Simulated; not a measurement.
# Cd2TeSe: the cost of one run

Program: an electronic-structure code. Level of theory: DFT r2SCAN, scalar-relativistic, plane waves, PAW. These are calculated values, not measurements.

5 further runs of the same task are left out: 2 that didn't finish, 3 set aside as unsound or not needed.

### Step 1. The structure to begin with

Symmetry: P3m1, No. 156, trigonal system. The conventional cell has a = 4.250 Å, b = 4.250 Å, c = 6.931 Å, α = 90.00°, β = 90.00°, γ = 120.00°. Cd (site symmetry 3m) has 1 S at 2.55 Å and 3 Se at 2.63 Å as nearest neighbours. Cd (site symmetry 3m) has 3 S at 2.57 Å and 1 Se at 2.66 Å as nearest neighbours. Se (site symmetry 3m) has 4 Cd at 2.63 to 2.66 Å as nearest neighbours. Around S (site symmetry 3m) lie 4 Cd at 2.55 to 2.57 Å.

As a file:

```cif
data_structure
_symmetry_space_group_name_H-M 'P 1'
_symmetry_Int_Tables_number 1
_cell_length_a 4.2505
_cell_length_b 4.2505
_cell_length_c 6.9306
_cell_angle_alpha 90.000
_cell_angle_beta 90.000
_cell_angle_gamma 120.000
_cell_volume 108.44
loop_
_atom_site_label
_atom_site_type_symbol
_atom_site_fract_x
_atom_site_fract_y
_atom_site_fract_z
_atom_site_occupancy
Cd1 Cd 0.00000 0.00000 0.48930 1
Cd2 Cd 0.33333 0.66667 0.01059 1
Se1 Se 0.33333 0.66667 0.62640 1
S1 S 0.00000 0.00000 0.12171 1
```

It goes back to an entry of the Materials Project, which need not be the stable form.

This cell was relaxed beforehand with the same method: volume 27.11 Å³/atom, gap on the mesh 1.21 eV.

### Step 2. S → Te: the starting cell

The start of Cd2TeSe: fractional positions of relaxed Cd2SeS, cell scaled by 1.043, a guess from tabulated radii.

### Step 3. Probe: one point at the start (Cd2TeSe)

File input.yaml:

```yaml
crystal:
  lattice:
    - [4.4325896928, 0.0, 0.0]
    - [-2.2162948464, 3.8387352785, 0.0]
    - [0.0, 0.0, 7.2275102472]
  atoms:
    - { symbol: Cd, position: [0.0, 0.0, 0.4893048457] }
    - { symbol: Cd, position: [0.3333333333, 0.6666666667, 0.0105910732] }
    - { symbol: Se, position: [0.3333333333, 0.6666666667, 0.6263976769] }
    - { symbol: Te, position: [0.0, 0.0, 0.1217054043] }
basis:
  ecutwfc: 500
kpoints:
  mp_grid: { grid: [6, 6, 4] }
hamiltonian:
  xc: r2scan
scf:
  occupations: { method: gaussian, width: 0.1 }
output:
  forces: true
  stress: true
  eigenvalues: true
```

Started as:

```console
> dft run input.yaml --threads 1 --pin off --max-ram 2560MiB --backend cpu --events-out ev --progress --plain --runs-dir out
```

**Question.** How long does this run take on 1 thread of Intel Xeon 6975P-C (Granite Rapids), shared host, and how much memory does it need?

About 11 s, with a peak of 0.71 GiB.
